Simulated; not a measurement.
Level of theory: DFT PBE, scalar-relativistic, plane waves, PAW. Settings: cutoff 420 eV, Γ-centred meshes spaced at most about 0.3 Å⁻¹, and about 0.25 Å⁻¹ or finer for metals (2π included), Gaussian smearing. No spin polarisation in the final relaxations.

Each of these unrelaxed guesses is relaxed in cell and atoms within its symmetry. A guess keeps its type if space group and coordination stay and the shape of the cell changes little (axis ratios within about 15 %, angles within 6°); the volume may change.

1. TaC2

```cif
data_structure
_symmetry_space_group_name_H-M 'I4/mmm'
_symmetry_Int_Tables_number 139
_cell_length_a 3.5723
_cell_length_b 3.5723
_cell_length_c 5.9678
_cell_angle_alpha 90.000
_cell_angle_beta 90.000
_cell_angle_gamma 90.000
_cell_volume 76.16
loop_
_atom_site_label
_atom_site_type_symbol
_atom_site_symmetry_multiplicity
_atom_site_Wyckoff_symbol
_atom_site_fract_x
_atom_site_fract_y
_atom_site_fract_z
_atom_site_occupancy
Ta1 Ta 2 a 0.00000 0.00000 0.00000 1
C1 C 4 e 0.00000 0.00000 0.40300 1
```

2. CoW3 (collinear spin from parallel moments)

```cif
data_structure
_symmetry_space_group_name_H-M 'P4/mmm'
_symmetry_Int_Tables_number 123
_cell_length_a 2.8054
_cell_length_b 2.8054
_cell_length_c 7.9348
_cell_angle_alpha 90.000
_cell_angle_beta 90.000
_cell_angle_gamma 90.000
_cell_volume 62.45
loop_
_atom_site_label
_atom_site_type_symbol
_atom_site_symmetry_multiplicity
_atom_site_Wyckoff_symbol
_atom_site_fract_x
_atom_site_fract_y
_atom_site_fract_z
_atom_site_occupancy
Co1 Co 1 a 0.00000 0.00000 0.00000 1
W1 W 2 h 0.50000 0.50000 0.25000 1
W2 W 1 b 0.00000 0.00000 0.50000 1
```

3. ZrRuN2 (collinear spin from parallel moments)

```cif
data_structure
_symmetry_space_group_name_H-M 'P4/mmm'
_symmetry_Int_Tables_number 123
_cell_length_a 3.7389
_cell_length_b 3.7389
_cell_length_c 3.0834
_cell_angle_alpha 90.000
_cell_angle_beta 90.000
_cell_angle_gamma 90.000
_cell_volume 43.10
loop_
_atom_site_label
_atom_site_type_symbol
_atom_site_symmetry_multiplicity
_atom_site_Wyckoff_symbol
_atom_site_fract_x
_atom_site_fract_y
_atom_site_fract_z
_atom_site_occupancy
Zr1 Zr 1 d 0.50000 0.50000 0.50000 1
Ru1 Ru 1 a 0.00000 0.00000 0.00000 1
N1 N 2 f 0.50000 0.00000 0.00000 1
```

4. RbY2S2

```cif
data_structure
_symmetry_space_group_name_H-M 'P4mm'
_symmetry_Int_Tables_number 99
_cell_length_a 4.7915
_cell_length_b 4.7915
_cell_length_c 6.7837
_cell_angle_alpha 90.000
_cell_angle_beta 90.000
_cell_angle_gamma 90.000
_cell_volume 155.75
loop_
_atom_site_label
_atom_site_type_symbol
_atom_site_symmetry_multiplicity
_atom_site_Wyckoff_symbol
_atom_site_fract_x
_atom_site_fract_y
_atom_site_fract_z
_atom_site_occupancy
Rb1 Rb 1 b 0.50000 0.50000 0.36935 1
Y1 Y 2 c 0.50000 0.00000 0.88834 1
S1 S 2 c 0.50000 0.00000 0.20924 1
```

5. Si4Cl

```cif
data_structure
_symmetry_space_group_name_H-M 'P4/mmm'
_symmetry_Int_Tables_number 123
_cell_length_a 3.9832
_cell_length_b 3.9832
_cell_length_c 6.5975
_cell_angle_alpha 90.000
_cell_angle_beta 90.000
_cell_angle_gamma 90.000
_cell_volume 104.68
loop_
_atom_site_label
_atom_site_type_symbol
_atom_site_symmetry_multiplicity
_atom_site_Wyckoff_symbol
_atom_site_fract_x
_atom_site_fract_y
_atom_site_fract_z
_atom_site_occupancy
Si1 Si 1 d 0.50000 0.50000 0.50000 1
Si2 Si 1 c 0.50000 0.50000 0.00000 1
Si3 Si 2 h 0.50000 0.50000 0.78155 1
Cl1 Cl 1 a 0.00000 0.00000 0.00000 1
```

6. AlIn3Sb2

```cif
data_structure
_symmetry_space_group_name_H-M 'P-6m2'
_symmetry_Int_Tables_number 187
_cell_length_a 4.4227
_cell_length_b 4.4227
_cell_length_c 8.8581
_cell_angle_alpha 90.000
_cell_angle_beta 90.000
_cell_angle_gamma 120.000
_cell_volume 150.06
loop_
_atom_site_label
_atom_site_type_symbol
_atom_site_symmetry_multiplicity
_atom_site_Wyckoff_symbol
_atom_site_fract_x
_atom_site_fract_y
_atom_site_fract_z
_atom_site_occupancy
Al1 Al 1 a 0.00000 0.00000 0.00000 1
In1 In 1 b 0.00000 0.00000 0.50000 1
In2 In 1 c 0.33333 0.66667 0.00000 1
In3 In 1 d 0.33333 0.66667 0.50000 1
Sb1 Sb 2 i 0.66667 0.33333 0.23765 1
```

Q: Which keep their type?

A: Guesses 1, 2 and 3 keep their type.

| guess | kept | start group | end group | V start (Å³/atom) | V end | b/a and c/a, end over start | nearest neighbours start | nearest neighbours end |
| --- | --- | --- | --- | --- | --- | --- | --- | --- |
| 1 | yes | I4/mmm | I4/mmm | 12.7 | 9.9 | 1.00, 1.12 | C 1, Ta 10 | C 1, Ta 10 |
| 2 | yes | P4/mmm | P4/mmm | 15.6 | 14.8 | 1.00, 1.08 | Co 12, W 12 | Co 12, W 12 |
| 3 | yes | P4/mmm | P4/mmm | 10.8 | 11.2 | 1.00, 0.91 | N 2, Ru 4, Zr 8 | N 2, Ru 4, Zr 8 |
| 4 | no | P4mm | P4/mmm | 31.1 | 43.8 | - | Rb 4, S 1, Y 1 | Rb 4, S 2, Y 2 |
| 5 | no | P4/mmm | P4/mmm | 20.9 | 22.4 | 1.00, 1.75 | Cl 12, Si 1/2 | Cl 4, Si 2/6 |
| 6 | no | P-6m2 | P-6m2 | 25.0 | 26.8 | 1.00, 0.60 | Al 3, In 3, Sb 12 | Al 11, In 11, Sb 8 |

Neighbours count within 15 % of an atom's shortest distance; end groups are read at 0.02 Å (0.05 Å in metals).

Spin–orbit coupling, which can matter for Sb, Ta and W, is left out. In RbY2S2 P4/mmm an odd number of electrons in the primitive cell allows no gap without spin; a larger cell or a magnetic state could open one. A magnetic state wasn't ruled out in cells without spin, among them TaC2 I4/mmm, RbY2S2 P4/mmm, Si4Cl P4/mmm. Trial moments died out on the coarse mesh in CoW3 P4/mmm; another magnetic start might hold. Cells relaxed within their symmetry can be saddle points.

In counts of neighbours, a slash parts the counts of unlike sites.

Wall-clock times, where recorded: PBE single point (4 atoms), 3.9 s; PBE cell relaxation (6 runs, 3 to 6 atoms), 38 s to 7.7 min each. They ran on one thread of various AMD EPYC, Arm Neoverse and Intel Xeon processors. Launch command: `dft run input.yaml --threads 1 --pin off --max-ram 2560MiB --backend cpu --events-out ev --progress --plain --runs-dir out`. Each time covers all that its run computed. The hosts were shared, so the times are rough. The program was a development build.
